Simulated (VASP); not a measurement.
Input of a VASP 6.6.1 run:

INCAR

```
  PREC = Normal
  ENCUT = 520
  EDIFF = 1E-4
  ISMEAR = 0
  SIGMA = 0.15
  LREAL = False
  LASPH = True
  NELM = 60
  ALGO = Fast
  ISIF = 3
  LWAVE = False
  LCHARG = False
  GGA = PE
  IBRION = 2
  NSW = 24
  EDIFFG = -0.08
```

The input KPOINTS:

```
Automatic mesh
0
Gamma
  6 6 6
```

The input POSCAR:

```
SnGe
1.0
    0.0000000000      2.8452542100      2.8452542100
    2.8452542100      0.0000000000      2.8452542100
    2.8452542100      2.8452542100      0.0000000000
Sn Ge
1 1
Direct
    0.0000000000      0.0000000000      0.0000000000
    0.5000000000      0.5000000000      0.5000000000
```

Potentials or basis: VASP PAW PBE potentials, release 64 (Sn_d, Ge_d).

The run is started by

```bash
$ cat potpaw_PBE.64/Sn_d/POTCAR potpaw_PBE.64/Ge_d/POTCAR > POTCAR
$ mpirun -np 1 vasp_std > vasp.out
```

(1) Estimate the space group after relaxing (to 0.05 Å).

(2) Estimate the relaxed cell.

(3) Predict the relaxed volume.

(4) What does it give for the band gap on the k mesh?

Answers

(1) Fm-3m (No. 225).

(2) a = 4.110 Å, b = 4.110 Å, c = 4.110 Å, α = 60.00°, β = 60.00°, γ = 60.00°.

(3) 24.54 Å³/atom.

(4) none (metal or under the smearing width).

Run time: the PBE cell relaxation behind this (2 atoms in its input) took 14 s of wall time on one MPI rank of Intel Xeon Platinum 8488C (Sapphire Rapids). The host was shared with other jobs, which can slow a run.
